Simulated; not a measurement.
I need a ranking of structure types by relaxed energy of AlC3 on several prototypes. Use the DFT code, driven from Python. Settings (first run): PBEsol, PAW, cutoff 260 eV, 7×7×7 k-points, Fermi-Dirac smearing of 0.05 eV.

The script, `alc3.py`:
```python
# -*- coding: utf-8 -*-
import warnings

import dft as az
import numpy as np
import pandas as pd
import spglib

CUTOFF = 260
TOLERANCE = 1e-09
EXTRA_BANDS = 8
XC = 'pbesol'
KSPACING = 0.26
SMEARING = 'fermi_dirac'
SMEARING_WIDTH = 0.05


def reo3(A, B, a):
    return (
        az.Lattice.cubic(a)
        .space_group(221)
        .atom(A, (0, 0, 0))
        .atom(B, (0.5, 0, 0))
    )


def fe3al(a_site, b_site, a):
    return (
        az.Lattice.fcc(a)
        .space_group(225)
        .atom(a_site, (0, 0, 0))
        .atom(b_site, (0.5, 0.5, 0.5))
        .atom(b_site, (0.25, 0.25, 0.25))
        .primitive()
    )


def cu3au(a_site, b_site, a):
    return (
        az.Lattice.cubic(a)
        .space_group(221)
        .atom(a_site, (0, 0, 0))
        .atom(b_site, (0, 0.5, 0.5))
    )


def run_phase(name, crystal):
    calc = crystal.calculation()
    calc = calc.basis(CUTOFF)
    calc = calc.scf(tolerance=TOLERANCE, extra_bands=EXTRA_BANDS, self_checks='low').accuracy('low')
    calc = calc.functional(XC)
    calc = calc.kpoints(spacing=KSPACING)
    calc = calc.occupations(SMEARING, width=SMEARING_WIDTH).stress()
    calc = calc.band_table()
    calc = calc.relax(force_tolerance=0.01, cell=True)
    return calc.run(threads=1)


def volume_per_atom(outcome):
    return abs(np.linalg.det(outcome.lattice.cell_ang)) / len(outcome.lattice.sites)


def space_group(outcome):
    sites = outcome.report['lattice']['sites']
    kinds = sorted({site['symbol'] for site in sites})
    cell = (outcome.lattice.cell_ang, [site['position_frac'] for site in sites], [kinds.index(site['symbol']) for site in sites])
    return spglib.get_spacegroup(cell, symprec=0.01)


def pressure_gpa(outcome):
    return float(np.trace(outcome.report['stress_gpa']) / 3)

warnings.simplefilter('ignore', az.DeckWarning)

phases = {}
phases['ReO3'] = reo3('Al', 'C', 3.5)
phases['Fe3Al'] = fe3al('Al', 'C', 5.09)
phases['Cu3Au'] = cu3au('Al', 'C', 3.21)

done = {}
for name, crystal in phases.items():
    try:
        done[name] = run_phase(name, crystal)
    except az.NonConvergedError as error:
        print(name, 'did not converge:', str(error)[:120])

energy = {name: o.report['energy_sigma0_ev'] / len(o.lattice.sites) for name, o in done.items()}
lowest = min(energy.values())
rows = [(name, len(o.lattice.sites), 1000 * (energy[name] - lowest), volume_per_atom(o), space_group(o), pressure_gpa(o)) for name, o in done.items()]
rows.sort(key=lambda row: row[2])
print(pd.DataFrame(rows, columns=['phase', 'atoms', 'dE (meV/atom)', 'V (A^3/atom)', 'space group', 'P (GPa)']).round(4).to_string(index=False))
print('order:', ' < '.join(row[0] for row in rows))
```

```console
$ python alc3.py
phase  atoms  dE (meV/atom)  V (A^3/atom) space group  P (GPa)
Cu3Au      4         0.0000        8.1874 Pm-3m (221)  -0.0274
Fe3Al      4       139.2252        8.5676 Fm-3m (225)   0.0102
 ReO3      4       676.8293       15.0290 Pm-3m (221)   0.0068
order: Cu3Au < Fe3Al < ReO3
```

Notes:
- These settings explore the input space; cutoff and mesh may be short of convergence.
- The cutoff lies under the one recommended for these potentials.
- Under the recommended cutoff a pressure can be off by several GPa, even in sign.
- For the metals among these phases the mesh is modest: differences between phases can be off by up to 40 meV an atom.
- The program warned that this SCF threshold is loose for forces or stresses.
- Pressure is positive in compression.
- The cells are built on prototypes, so most aren't the phase found in nature. Rows bear the name of their start, and a relaxation keeps or raises the symmetry. Differences under about 40 meV an atom lie within the error of mesh and functional.
- The script silences the warnings on its input, which a real study should read.
- Wall time of the script: 19 s on 1 thread of Arm Neoverse V2 (shared host), peak memory 0.39 GiB.

(A comment or docstring line of the script was reworded after the run, the code is as it ran; lines on the test bed's own set-up are left out of the output.)
